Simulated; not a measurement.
A free-standing Janus 2H monolayer of SbSCl, relaxed with r2SCAN. In-plane lattice: a = 3.803 Å, b = 3.803 Å, γ = 120.0°; thickness between the outer nuclei 3.42 Å. Sb has 3 S at 2.67 Å and 3 Cl at 2.91 Å; S has 3 Sb at 2.67 Å; Cl has 3 Sb at 2.91 Å.

4 runs of the program on this cell differ in the functional (and in the settings that go with it). Levels are in eV from each run's valence top; v1 is the last filled band, c1 the first empty one.

Run A, mean stress 0.0 N/m (compression positive):
```tsv
point	v4	v3	v2	v1	c1	c2
Γ	-1.83	-1.14	-1.14	-0.57	2.61	3.03
M	-3.02	-1.61	-1.38	-0.86	1.84	3.71
K	-3.74	-2.55	-1.22	-0.40	2.04	4.48
```

Run B, mean stress -0.3 N/m (compression positive):
```tsv
point	v4	v3	v2	v1	c1	c2
Γ	-1.94	-1.22	-1.22	-0.59	3.10	3.56
M	-3.16	-1.72	-1.49	-0.91	2.32	4.25
K	-3.93	-2.71	-1.33	-0.43	2.53	5.05
```

Run C, mean stress +0.7 N/m (compression positive):
```tsv
point	v4	v3	v2	v1	c1	c2
Γ	-1.67	-1.00	-1.00	-0.58	2.29	2.89
M	-2.81	-1.47	-1.26	-0.83	1.67	3.44
K	-3.56	-2.39	-1.08	-0.39	1.88	4.18
```

Run D, mean stress -0.3 N/m (compression positive):
```tsv
point	v4	v3	v2	v1	c1	c2
Γ	-2.01	-1.25	-1.25	-0.62	3.65	4.27
M	-3.25	-1.80	-1.58	-0.96	2.92	4.90
K	-4.12	-2.83	-1.40	-0.46	3.18	5.75
```

Q: Match the runs to PBE, r2SCAN, r2SCANh, PBE0.

A: A is r2SCAN, B is r2SCANh, C is PBE, D is PBE0. In order of the gap: PBE 1.67, r2SCAN 1.84, r2SCANh 2.32, PBE0 2.92 eV.

(Calculated; spin-unpolarised; the phase may be known or hypothetical.)

Spin-orbit coupling is left out, which matters wherever the heavy atoms make up the band edges.

The stress of a hybrid is loosely converged in these runs.

The meshes of the hybrids are coarse, so their gaps aren't converged to the digits shown.

Wall times with 3 atoms in the input: PBE band structure, 5.5 s; r2SCAN single point, 11 s; PBE relaxation, 33 s; r2SCAN relaxation, 36 s; PBE0 single point, 98 s; r2SCANh single point, 1.8 min. They ran on 4 threads of Intel Xeon 6975P-C (Granite Rapids). Launch command: `dft run input.yaml --threads 4 --pin off --max-ram 5529MiB --backend cpu --events-out ev --progress --plain --runs-dir out`. This isn't a like-for-like benchmark. The hosts were shared, so the times are rough. The program was a development build.
